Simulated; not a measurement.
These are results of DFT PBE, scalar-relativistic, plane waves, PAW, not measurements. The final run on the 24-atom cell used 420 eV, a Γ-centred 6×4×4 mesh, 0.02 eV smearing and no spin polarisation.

The zero of energy is the elements' standard structures at the same level (H₂ as a molecule); no fitted shifts are applied.

Q: Suggest a trial structure for a monoclinic wide-gap insulator made of B, H and Li, with a gap near 6.2 eV, a formation energy near −0.31 eV/atom and a density near 0.71 g/cm³, in a cell of 24 atoms.

A: LiBH4, space group P2_1 (No. 4). Around Li on its first site lie 4 H at 1.88–2.00 Å and 2 H at 2.12–2.18 Å; Li on its second site is surrounded by 4 H at 1.87–1.99 Å and 2 H at 2.14–2.23 Å; B on its first site has 4 H at 1.22–1.23 Å; H on its first site has 1 B at 1.22 Å and 1 Li at 1.88 Å; 8 more sites not described.

```cif
data_structure
_symmetry_space_group_name_H-M 'P2_1'
_symmetry_Int_Tables_number 4
_cell_length_a 4.0742
_cell_length_b 7.2515
_cell_length_c 6.9248
_cell_angle_alpha 90.000
_cell_angle_beta 90.679
_cell_angle_gamma 90.000
_cell_volume 204.57
loop_
_atom_site_label
_atom_site_type_symbol
_atom_site_symmetry_multiplicity
_atom_site_Wyckoff_symbol
_atom_site_fract_x
_atom_site_fract_y
_atom_site_fract_z
_atom_site_occupancy
Li1 Li 2 a 0.40052 0.34169 0.41880 1
Li2 Li 2 a 0.09918 0.16038 0.91626 1
B1 B 2 a 0.86659 0.15219 0.52889 1
B2 B 2 a 0.63379 0.34745 0.02678 1
H1 H 2 a 0.08260 0.15382 0.40826 1
H2 H 2 a 0.29077 0.69274 0.91862 1
H3 H 2 a 0.79606 0.30627 0.58661 1
H4 H 2 a 0.58240 0.84643 0.09696 1
H5 H 2 a 0.54539 0.44082 0.16471 1
H6 H 2 a 0.37139 0.58040 0.55169 1
H7 H 2 a 0.95270 0.05458 0.66529 1
H8 H 2 a 0.86941 0.42297 0.95078 1
```

| Property | Result |
| --- | --- |
| Volume per atom | 8.52 Å³ |
| Density | 0.71 g/cm³ |
| Formation energy | −0.309 eV/atom |
| Gap on the 6×4×4 mesh of the 24-atom cell | 6.19 eV |

The cell was found from a structure generator's guess, not taken from experiment. The answer needn't be unique; the calculation gave this one.

Kohn–Sham gaps at this level usually fall short of measured ones. With hydrogen, zero-point motion can shift formation energies by some tens of meV/atom. This cell was reached by moving the atoms of another relaxed cell at random and relaxing again, last within the group found; it had no such test of its own.

Wall times with 24 atoms in the input, where recorded: PBE single point, 11 s; PBE cell relaxation, 2.6 min. They ran on one thread of Intel Xeon Platinum 8488C (Sapphire Rapids). Launch command: `dft run input.yaml --threads 1 --pin off --max-ram 2560MiB --backend cpu --events-out ev --progress --plain --runs-dir out`. The times give a sense of scale, and aren't a controlled comparison. The hosts were shared with other jobs. The program was a development build.
